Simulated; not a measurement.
input.yaml

```yaml
crystal:
  lattice:
    - [3.8700614829, -2.3126028644, 0.0]
    - [3.8700614829, 2.3126028644, 0.0]
    - [0.0, 0.0, 9.8887353286]
  atoms:
    - { symbol: I, position: [0.8457315776, 0.1542684224, 0.1200270546] }
    - { symbol: I, position: [0.6542684224, 0.3457315776, 0.6200270546] }
    - { symbol: I, position: [0.1542684224, 0.8457315776, 0.8799729454] }
    - { symbol: I, position: [0.3457315776, 0.6542684224, 0.3799729454] }
hamiltonian:
  xc: r2scan
  pseudopotentials:
    kind: paw_fr
    paw:
      I: "pseudopotentials/I.paw"
basis:
  ecutwfc: 500
  fft_grid_basis: typed
kpoints:
  mp_grid: { grid: [6, 6, 3], shift: [0, 0, 0] }
magnetization:
  noncollinear: true
  spin_orbit: true
scf:
  occupations: { method: fermi_dirac, width: 0.05 }
```

and its output:

```
Engine: dft, x86_64-unknown-linux-gnu
Pseudopotentials: kind: paw_fr
Pseudopotential: I, paw_fr, valence charge 17, recommended cutoff 500 eV (meta_gga) 
Functional definition: r2SCAN
  parameter k0 = 0.174
  parameter k1 = 0.065
  parameter a1 = 4.9479
  exchange = r2scan_x(k0 = k0, k1 = k1, a1 = a1)
  correlation = r2scan_c
non-collinear run that drives no moment, with spin-orbit: no starting moment large enough to seed its density (crystal.atoms[].spin), no starting occupations that ask for one, no magnetisation constraint and no magnetic field, so the semilocal B_xc is pinned to zero
Crystal: 4 atoms, lattice volume = 177.007 Å³
Basis set: ecut = 500 eV, 4507 PW (Γ), exchange–correlation on 144×144×300 points (64 copies of the dense FFT grid, shifted against one another)
Bands: 82, of which v1, the nominal top of the filled ones, is band 68 counted from 1 (67 counted from 0)
Symmetry: 8 space group operations + 8 with time reversal
Magnetic group: BNS 64.470 (UNI 568), of the structure as read, at distance tolerance 5.6e-5 Å
k-points: 26 of 108
Projection manifold: j_resolved (fully-relativistic pseudo-atomic orbitals)
Non-local potential: I, projectors of the file, l = 0: 2, l = 1: 4, l = 2: 4, l = 3: 4
PAW form: soft (Blöchl's): semilocal exchange-correlation on the pseudo side does not see the compensation charge
PAW frozen core: I, regenerated for the run's functional (the file was generated under x = pbe(κ = 0.804, μ = 0.2195149727645171), c = pbe(β = 0.06672455060314922))
PAW one-centre angular grid: I, 590 points (default); XC on 283 of its mesh's 2799 points in the sphere
Initial density: superposition of atomic densities (chi_scale 0.1, normalization cell)
Initial wavefunctions: pseudopotential atomic-orbital guess
Functional: x = r2scan, c = r2scan; τ floored in thin density (d = 2e-4 eV/Å³)
iter 1 solved again at ethr=1.02e-3 eV; its pass at ethr=3.10e-3 eV (dr2=6.97e-1 eV) is discarded
SCF iter   1: F=—  HF=-30064.292830 eV  |F-HF|=—  |Δ(HF+E_count)|=         —  Δρ=2.01e-2  dr2=6.81e-1  dr2_τ=1.21e-3  dr2_m=0.00e0 (ungated)  ethr=1.02e-3  |M|=0.00e0 ∫|m|=0.00e0 μB  |m|>n=0.0e0 m-floor=0.0e0 τ_xc=0.0e0  β_m=0.30  ⟨swp⟩=2.7  Hψ=7338  notcnv=0
spin=Noncollinear: Resta preconditioning applied to the charge; magnetization (m_x, m_y, m_z) channels mix plain (no charge-response kernel on spin).
SCF iter   2: F=—  HF=-30064.213306 eV  |F-HF|=—  |Δ(HF+E_count)|=   7.95e-2  Δρ=1.47e-2  dr2=3.63e-1  dr2_τ=3.68e-4  dr2_m=0.00e0 (ungated)  ethr=1.00e-3  |M|=0.00e0 ∫|m|=0.00e0 μB  |m|>n=0.0e0 m-floor=0.0e0 τ_xc=0.0e0  β_m=0.65  ⟨swp⟩=2.2  Hψ=1252  notcnv=0
SCF iter   3: F=—  HF=-30064.123543 eV  |F-HF|=—  |Δ(HF+E_count)|=   8.98e-2  Δρ=1.06e-3  dr2=2.03e-3  dr2_τ=2.31e-5  dr2_m=0.00e0 (ungated)  ethr=5.34e-4  |M|=0.00e0 ∫|m|=0.00e0 μB  |m|>n=0.0e0 m-floor=0.0e0 τ_xc=0.0e0  β_m=0.72  ⟨swp⟩=3.9  Hψ=1824  notcnv=0
SCF iter   4: F=—  HF=-30064.124823 eV  |F-HF|=—  |Δ(HF+E_count)|=   1.28e-3  Δρ=4.34e-4  dr2=3.85e-4  dr2_τ=1.39e-6  dr2_m=0.00e0 (ungated)  ethr=2.98e-6  |M|=0.00e0 ∫|m|=0.00e0 μB  |m|>n=0.0e0 m-floor=0.0e0 τ_xc=0.0e0  β_m=0.86  ⟨swp⟩=2.2  Hψ=1741  notcnv=0
SCF iter   5: F=—  HF=-30064.125103 eV  |F-HF|=—  |Δ(HF+E_count)|=   2.80e-4  Δρ=8.00e-5  dr2=1.66e-5  dr2_τ=1.13e-7  dr2_m=0.00e0 (ungated)  ethr=5.67e-7  |M|=0.00e0 ∫|m|=0.00e0 μB  |m|>n=0.0e0 m-floor=0.0e0 τ_xc=0.0e0  β_m=0.88  ⟨swp⟩=2.0  Hψ=1363  notcnv=0
SCF iter   6: F=—  HF=-30064.125050 eV  |F-HF|=—  |Δ(HF+E_count)|=   5.35e-5  Δρ=3.46e-5  dr2=2.07e-6  dr2_τ=1.86e-8  dr2_m=0.00e0 (ungated)  ethr=2.44e-8  |M|=0.00e0 ∫|m|=0.00e0 μB  |m|>n=0.0e0 m-floor=0.0e0 τ_xc=0.0e0  β_m=0.90  ⟨swp⟩=2.0  Hψ=1883  notcnv=0
SCF iter   7: F=-30064.125051 eV  HF=-30064.125051 eV  |F-HF|=4.67e-8  |Δ(HF+E_count)|=   1.13e-6  Δρ=6.48e-6  dr2=9.39e-8  dr2_τ=7.01e-10  dr2_m=0.00e0 (ungated)  ethr=1.47e-10  |M|=0.00e0 ∫|m|=0.00e0 μB  |m|>n=0.0e0 m-floor=0.0e0 τ_xc=0.0e0  ⟨swp⟩=2.0  Hψ=3417  notcnv=0
SCF 1 converged in 7 iterations: F = -30064.125051 eV  dr2 = 9.39e-8
SCF converged after 7 iterations
Magnetization: |M| = 0.0000 μB,  M = (+0.0000, +0.0000, +0.0000) μB
Absolute magnetization: 0.0000 μB (∫|m|)
  site 0: m = (+0.0000, +0.0000, +0.0000) μB, |m| = 0.0000 μB  (R = 1.14 Å)
  site 1: m = (+0.0000, +0.0000, +0.0000) μB, |m| = 0.0000 μB  (R = 1.14 Å)
  site 2: m = (+0.0000, +0.0000, +0.0000) μB, |m| = 0.0000 μB  (R = 1.14 Å)
  site 3: m = (+0.0000, +0.0000, +0.0000) μB, |m| = 0.0000 μB  (R = 1.14 Å)
Free energy (F): -30064.125051 eV
Harris-Foulkes:  -30064.125051 eV  (|F-HF|=4.67e-8)
Internal energy: -30064.125048 eV  (E = F + TS)
E sigma→0 (E₀):  -30064.125050 eV
Entropy (-TS):   -0.000002 eV (-0.001 meV/atom)
Fermi energy:    4.839226 eV
--- Per-component energies (eV) ---
  E_band       = -1677.424908
  E_kinetic    = 752.889425
  E_local      = -8374.193837  (includes V_loc(G=0)·N_el)
  E_nonlocal   = -364.272058
  E_hartree    = 4265.981424
  E_xc         = -482.170878
  E_vxc        = -556.819472  (∫ρ·V_xc dr)
  E_paw        = -19301.922306  (= ΣΔE_a)
  E_vpaw       = -1699.938242  (= ΣTr[D̂ρ^β])
  E_aug_tail   = -0.000118  (compensation charges beyond the density's cutoff)
  E_vtau       = 32.936824  (kinetic-family band-sum trace: ∫τ·v_τ [+ j·A + Jᵃ·Aᵃ] dr)
  E_ewald      = -6560.781644
  E_core_change = 0.344946  (= ΣΔE_core)
  E_smearing   = -0.000002  (= −TS)
  E_closure    = 0.000000  (closes the sum)
  Σ components = -30064.125051   (vs F -30064.125051, Δ=0.00e0)
```

Timing: the run behind this (4 atoms in its input) took 2.3 min on one thread (processor not recorded). The program was a development build.
